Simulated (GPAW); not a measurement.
ZrC:

```
Zr C
1.0
     0.00000    2.54552    2.54552
     2.54552    0.00000    2.54552
     2.54552    2.54552    0.00000
Zr C
1 1
Direct
  0.50000 0.50000 0.50000
  0.75000 0.75000 0.75000
```

The cell was built by a generator and needn't be a form met in nature.

- Program: GPAW 26.7.0
- Task: relaxation of cell and atoms
- Functional: LDA
- Potentials or basis: the program's PAW data sets (release 1.2.1) made for this functional
- Cutoff: 800 eV
- Basis: pw
- k mesh: 8 × 8 × 8
- Occupations: fermi-dirac, width 0.05 eV
- Spin: no spin polarisation

At the start: pressure -8.1 GPa; volume 16.49 Å³/atom.

Question: Where does the relaxation end?

Answer: Over 4 steps the energy falls by 22.9 meV/atom and the volume is 15.60 Å³/atom (-5.4 %); space group F-43m (No. 216, to 0.05 Å).

The path:
```tsv
step	energy change (eV)	largest force (eV/Å)	pressure (GPa)	volume (Å³)
1	0.0000	0.0000	-8.13	32.99
2	-0.0248	0.0000	-5.71	32.40
3	-0.0457	0.0000	0.30	31.13
4	-0.0458	0.0000	-0.01	31.19
```

Final structure:
```
Zr C
1.0
     0.00000    2.49850    2.49850
     2.49850    0.00000    2.49850
     2.49850    2.49850    0.00000
Zr C
1 1
Direct
  0.50000 0.50000 0.50000
  0.75000 0.75000 0.75000
```

Caveat: the real-space grid changes only in steps as the cell moves.

Timing: the LDA cell relaxation behind this (2 atoms in its input) took 61 s on one thread of Arm Neoverse V1. The host was shared, so the time is rough.
